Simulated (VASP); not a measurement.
# C: convergence, elastic tensor

C, Fd-3m (no. 227), 2 atoms in the cell. R2SCAN, elastic tensor by finite differences; PAW potentials C (PBE set). VASP 6.6.1.

Wanted: bulk modulus within 1.5 %; shear modulus within 3 %; lowest eigenvalue of the elastic tensor within 5 %.

Geometry: relaxed with this functional.

POSCAR:
```
C
1.0
    0.0000000000      1.7804009525      1.7804009525
    1.7804009525      0.0000000000      1.7804009525
    1.7804009525      1.7804009525      0.0000000000
C
2
Direct
    0.7500000000      0.7500000000      0.7500000000
    0.5000000000      0.5000000000      0.5000000000
```

The series start from Plane-wave cutoff (eV): 600; k mesh: 12x12x12; SCF threshold (eV): 1e-7; Precision mode: Accurate; Displacements: NFREE 2, POTIM 0.015. Each series keeps the choices made before it, and each single choice may use up half of a tolerance.

## Plane-wave cutoff (eV)

| Plane-wave cutoff (eV) | Bulk modulus (GPa) | Shear modulus (GPa) | Lowest eigenvalue of the elastic tensor (GPa) | Time (s) |
|---|---|---|---|---|
| 400 | 481.4 | 565.2 | 607.5 | 110 |
| 480 | 455 | 550.4 | 590.5 | 246 |
| 600 | 449.6 | 549 | 588.7 | 294 |
| 720 | 453 | 550.8 | 590.3 | 319 |
| 880 (reference) | 452.9 | 550 | 589.5 | 298 |

Chosen: 480, the loosest value from which every tighter one stays within half of the tolerance.

## k mesh

| k mesh | Bulk modulus (GPa) | Shear modulus (GPa) | Lowest eigenvalue of the elastic tensor (GPa) | Time (s) |
|---|---|---|---|---|
| 6x6x6 | 455.2 | 548.2 | 588.1 | 59 |
| 8x8x8 | 455 | 550 | 590 | 113 |
| 10x10x10 | 455 | 550.3 | 590.5 | 158 |
| 12x12x12 | 455 | 550.4 | 590.5 | 246 |
| 16x16x16 (reference) | 454.9 | 550.4 | 590.5 | 506 |

Chosen: 6x6x6.

## SCF threshold (eV)

| SCF threshold (eV) | Bulk modulus (GPa) | Shear modulus (GPa) | Lowest eigenvalue of the elastic tensor (GPa) | Time (s) |
|---|---|---|---|---|
| 0.001 | 249.9 | 560.3 | 597.3 | 25 |
| 0.0001 | 462.9 | 553.4 | 597.3 | 34 |
| 1e-5 | 455.2 | 548.1 | 588 | 44 |
| 1e-7 (reference) | 455.2 | 548.2 | 588.1 | 59 |

Chosen: 1e-5.

## Precision mode

| Precision mode | Bulk modulus (GPa) | Shear modulus (GPa) | Lowest eigenvalue of the elastic tensor (GPa) | Time (s) |
|---|---|---|---|---|
| Accurate | 455.2 | 548.1 | 588 | 44 |
| Normal | 455 | 548.1 | 587.9 | 22 |
| Single | 455.3 | 548.1 | 588 | 41 |

Chosen: Normal, the fastest of those that stay within half of the tolerance.

## Displacements

| Displacements | Bulk modulus (GPa) | Shear modulus (GPa) | Lowest eigenvalue of the elastic tensor (GPa) | Time (s) |
|---|---|---|---|---|
| NFREE 2, POTIM 0.015 | 455 | 548.1 | 587.9 | 22 |
| NFREE 4 | 453.2 | 548.4 | 588.3 | 38 |
| NFREE 1 | 454.4 | 549.4 | 587.2 | 12 |
| POTIM 0.005 | crashed | crashed | crashed | 10 |
| POTIM 0.03 | 455.2 | 548 | 588 | 25 |

Chosen: NFREE 1.

VASP's message at the runs that stop: IBZKPT: not all point group operations associated with the symmetry operators of the crystalline lattice are members of the point group of the reciprocal lattice.

## All choices together

| Input | Bulk modulus (GPa) | Shear modulus (GPa) | Lowest eigenvalue of the elastic tensor (GPa) | Time (s) |
|---|---|---|---|---|
| program defaults, k mesh 8x8x8 (naive) | 481.9 | 567.6 | 612.3 | 14 |
| chosen settings | 454.4 | 549.4 | 587.2 | 12 |
| reference settings throughout | 452.9 | 550 | 589.5 | 668 |

The tolerance is met.

## The input

INCAR:
```
SYSTEM = C
PREC = Normal
ENCUT = 480
EDIFF = 1E-5
ISMEAR = 0
SIGMA = 0.02
LREAL = .False.
LASPH = .True.
ALGO = Normal
NELM = 120
LWAVE = .False.
LCHARG = .False.
METAGGA = R2SCAN
LMIXTAU = .True.
IBRION = 6
NFREE = 1
POTIM = 0.015
NSW = 1
ISIF = 3
KPAR = 2
```

KPOINTS:
```
Automatic mesh
0
Gamma
  6 6 6
  0 0 0
```

Commands:
```
cat potpaw_PBE.64/C/POTCAR > POTCAR
mpirun -np 2 vasp_std > vasp.out
```

Limits: differences of forces, stresses or dipoles magnify SCF noise, so a threshold of 1e-7 eV is safer than a looser one that happens to pass; the cell was relaxed beforehand at a higher cutoff and on a dense mesh; whether these settings would do for relaxing it wasn't tried.

The chosen input took VASP 6.6.1 12 s on 2 cores (Intel Xeon 6975P-C (Granite Rapids)), a shared host.

## An input that fails: IBRION = 8 with a meta-GGA

VASP's message: You have switched on METAGGA and linear-response routines. This combination is currently not supported. If you have selected LEPSILON=.TRUE., you can try using LCALCEPS=.TRUE. instead. In all other cases, VASP will stop. SOOO ….

Changes against the starting input:
```
- IBRION = 6
+ IBRION = 8
```
